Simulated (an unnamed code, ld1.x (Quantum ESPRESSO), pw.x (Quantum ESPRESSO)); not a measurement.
Equation-of-state test of one TM potential (gold)

```json
{"Element": "Au", "Generator": "ld1.x (Quantum ESPRESSO) 7.5", "Type": "norm-conserving Troullier–Martins (Kleinman–Bylander form)", "Functional": "LDA (PW92)", "Relativity": "scalar-relativistic", "Frozen core": "[Xe] 4f14", "Valence charge": "11", "Reference configuration": "5d10 6s0 6p0 (charge +1)", "Partial waves": "6s (bound, empty): rc 2.25 bohr; 5d (bound): rc 1.25 bohr; 6p (bound, empty): rc 3.16 bohr", "Local potential": "the p channel", "Core correction": "none"}
```

Crystal test: bcc Au in pw.x 7.5, no spin, 14³ k-points, Fermi–Dirac smearing 0.01 Ry, cutoffs 110/440 Ry. The reference is all-electron LAPW (unnamed code) with the same functional, mesh and smearing; V0 and B0 come from Birch–Murnaghan fits to the pressures at five volumes. Errors are pseudo minus all-electron; Δ is the rms difference of the E(V) curves that follow from these fits, minima aligned, over ±6 % about the mean V0. Mesh and smearing are coarse, so the numbers serve the comparison and aren't converged zero-temperature values; the lattice is a test structure that the element need not adopt.

```tsv
V (Å³/atom)	P all-electron (GPa)	P pseudo (GPa)
15.767	11.43	28.12
16.182	5.24	20.01
16.597	0.01	13.12
17.012	-4.39	7.28
17.427	-8.11	2.32
```

All-electron: a0 = 3.214 Å (V0 = 16.60 Å³/atom), B0 = 191.7 GPa.

Pseudopotential: mean pressure error (GPa): +13.34. The pressure does not cross zero within the volumes sampled, so no fit is given. The largest radius (3.16 bohr) exceeds half the bond length (2.63 bohr), so the spheres overlap, which is one possible source of error among others. This is a poor potential for the solid.

Question: At the middle volume, how do free energy and pressure move when the wave cutoff is lowered (ecutrho kept at four times it)?

Answer:

| cutoff (Ry) | shift of F (meV/atom) | shift of P (GPa) |
| --- | --- | --- |
| 50 | +163.2 | -0.09 |
| 66 | +79.4 | -2.92 |
| 88 | +3.2 | -0.39 |

Input at the middle volume:

```
&control
  calculation='scf', prefix='x', pseudo_dir='./', outdir='./tmp', tstress=.true., disk_io='none'
/
&system
  ibrav=0, nat=1, ntyp=1, ecutwfc=110, ecutrho=440, nbnd=13,
  occupations='smearing', smearing='fd', degauss=0.01
/
&electrons
  conv_thr=1e-09, mixing_beta=0.4, electron_maxstep=70
/
ATOMIC_SPECIES
Au 1.0 Au.UPF
CELL_PARAMETERS angstrom
  -1.60690376 1.60690376 1.60690376
  1.60690376 -1.60690376 1.60690376
  1.60690376 1.60690376 -1.60690376
ATOMIC_POSITIONS crystal
Au 0.0000 0.0000 0.0000
K_POINTS automatic
14 14 14 0 0 0
```

```bash
pw.x < Au.scf.in > Au.scf.out
```

Lines of the output:

```
Message from routine setup:
     using ibrav=0 with symmetry is DISCOURAGED, use correct ibrav instead
     lattice parameter (alat)  =       5.2596  a.u.
     unit-cell volume          =     112.0021 (a.u.)^3
     number of electrons       =        11.00
     number of Kohn-Sham states=           13
     kinetic-energy cutoff     =     110.0000  Ry
     charge density cutoff     =     440.0000  Ry
     scf convergence threshold =      1.0E-09
     Exchange-correlation= PW
     number of k points=   104  Fermi-Dirac smearing, width (Ry)=  0.0100
     iteration #  1     ecut=   110.00 Ry     beta= 0.40
     total energy              =     -66.79855840 Ry
     estimated scf accuracy    <       1.22140534 Ry
     iteration #  2     ecut=   110.00 Ry     beta= 0.40
     total energy              =     -66.94574164 Ry
     estimated scf accuracy    <       0.03323401 Ry
     iteration #  3     ecut=   110.00 Ry     beta= 0.40
     total energy              =     -66.95210260 Ry
     estimated scf accuracy    <       0.00015120 Ry
     iteration #  4     ecut=   110.00 Ry     beta= 0.40
     total energy              =     -66.95210593 Ry
     estimated scf accuracy    <       0.00000908 Ry
     iteration #  5     ecut=   110.00 Ry     beta= 0.40
     total energy              =     -66.95210682 Ry
     estimated scf accuracy    <       0.00000005 Ry
     iteration #  6     ecut=   110.00 Ry     beta= 0.40
     total energy              =     -66.95210683 Ry
     estimated scf accuracy    <       0.00000003 Ry
     iteration #  7     ecut=   110.00 Ry     beta= 0.40
     the Fermi energy is    16.3131 ev
!    total energy              =     -66.95210684 Ry
     estimated scf accuracy    <          8.6E-11 Ry
     smearing contrib. (-TS)   =      -0.00111665 Ry
     The total energy is F=E-TS. E is the sum of the following terms:
     one-electron contribution =       8.81496062 Ry
     hartree contribution      =       7.22287327 Ry
     xc contribution           =     -10.48238841 Ry
     ewald contribution        =     -72.50643567 Ry
     convergence has been achieved in   7 iterations
          total   stress  (Ry/bohr**3)                   (kbar)     P=      131.25
     Message from routine punch:
     Nothing written, as per user request (disk_io='none')
```

The run at the middle volume (104 k-points, 7 iterations) took about 22 s on one core of a shared host (Neoverse-V2, 32 threads, 247 GiB, load 11).
